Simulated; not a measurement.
CrN:

```xyz
2
Lattice="2.8962 0.0000 0.0000 -1.4481 2.5082 0.0000 0.0000 0.0000 2.8266" Properties=species:S:1:pos:R:3 pbc="T T T"
Cr    0.0000    0.0000    0.0000
N     1.4481    0.8361    1.4133
```

The cell comes from a database or a generator and needn't be the stable form of this composition.

Base run:

* Program: an electronic-structure code
* Functional: PBE
* Potentials or basis: built-in PAW
* Cutoff: 420 eV (not typed: the program's choice for these potentials)
* k mesh: 9 × 9 × 8
* Occupations: fermi-dirac, width 0.05 eV
* Spin: collinear spin, ferromagnetic start
* Starting moments: [2.2, 0.0] μB
* Fixed moment: 2.2 μB

Its results: pressure -29.0 GPa; site moments Cr +2.07; N -0.22 μB.

Problem. The run is repeated on the same cell with these changes: fixed moment from 2.2 μB to 3 μB; moments at the start from [2.2, 0.0] to [3.0, 0.0]. What comes out?

Solution. Pressure -14.5 GPa; site moments Cr +2.68; N -0.21 μB.

Caveats: the total moment is fixed, so each spin has its own Fermi level; a cell with one magnetic atom can't hold antiferromagnetic order, which such compounds often take; the thresholds are loose for stress; the pressure on the cell as given is tens of GPa (some runs).

Cost: of two timed runs behind this (PBE single point; inputs of 2 atoms), the shorter took 2.5 s of wall time and the longer 2.8 s, on 2 threads of Arm Neoverse V1. Launch command: `dft run input.yaml --threads 2 --pin off --max-ram 5632MiB --backend cpu --events-out ev --progress --plain --runs-dir out`. The hosts were shared, and the program was a development build.
